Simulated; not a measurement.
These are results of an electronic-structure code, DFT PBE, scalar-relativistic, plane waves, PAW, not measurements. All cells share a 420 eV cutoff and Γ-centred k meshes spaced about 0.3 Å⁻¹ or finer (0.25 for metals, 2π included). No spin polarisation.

All energies are static (0 K, no zero-point motion).

Two forms of SnBrCl₃ were relaxed alike.

A.

Space group P6_3mc (No. 186). a = 8.835 Å, b = 8.835 Å, c = 7.295 Å, α = 90.00°, β = 90.00°, γ = 120.00°
```
atom  site  symmetry       x       y       z
  Sn    2b       3m. 0.6667  0.3333  0.5053
  Br    2b       3m. 0.6667  0.3333  0.8425
  Cl    6c       .m. 0.3827  0.1913  0.3921
```

B.

Space group R3m:H (No. 160). a = 8.863 Å, b = 8.863 Å, c = 10.611 Å, α = 90.00°, β = 90.00°, γ = 120.00°
```csv
atom,site,symmetry,x,y,z
Sn,3a,3m,0.0000,0.0000,0.9979
Br,3a,3m,0.0000,0.0000,0.7657
Cl,9b,.m,0.8087,0.1913,0.4072
```

**Question.** Which would you expect to be lower, and how large is the difference?

**Answer.** They are level within the accuracy (under 1 meV/atom apart). A has space group P6_3mc (No. 186), 49.3 Å³/atom and a gap of 3.18 eV on its mesh; B has space group R3m (No. 160), 48.1 Å³/atom and a gap of 3.06 eV. In A, around Sn lie 3 Cl at 2.32 Å and 1 Br at 2.46 Å; around Br lies 1 Sn at 2.46 Å; Cl has 1 Sn at 2.32 Å. In B, Sn has 3 Cl at 2.32 Å and 1 Br at 2.46 Å; Br is surrounded by 1 Sn at 2.46 Å; Cl has 1 Sn at 2.32 Å. Both come from trial cells of a structure search.

No dispersion correction is applied, so the spacing and binding between layers, chains or molecules are poorly described (P6_3mc, R3m), and this can change margins and order among such cells. Kohn–Sham gaps at this level usually fall short of measured ones. Cells relaxed within their symmetry can be saddle points.

Of two of the runs behind this (PBE cell relaxation; inputs of 5 to 10 atoms), the shorter took 72 s of wall time and the longer 86 s, on one thread of Intel Xeon at 2.5 GHz (Skylake/Cascade Lake). Launch command: `dft run input.yaml --threads 1 --pin off --max-ram 2560MiB --backend cpu --events-out ev --progress --plain --runs-dir out`. The hosts were shared with other jobs. The program was a development build.
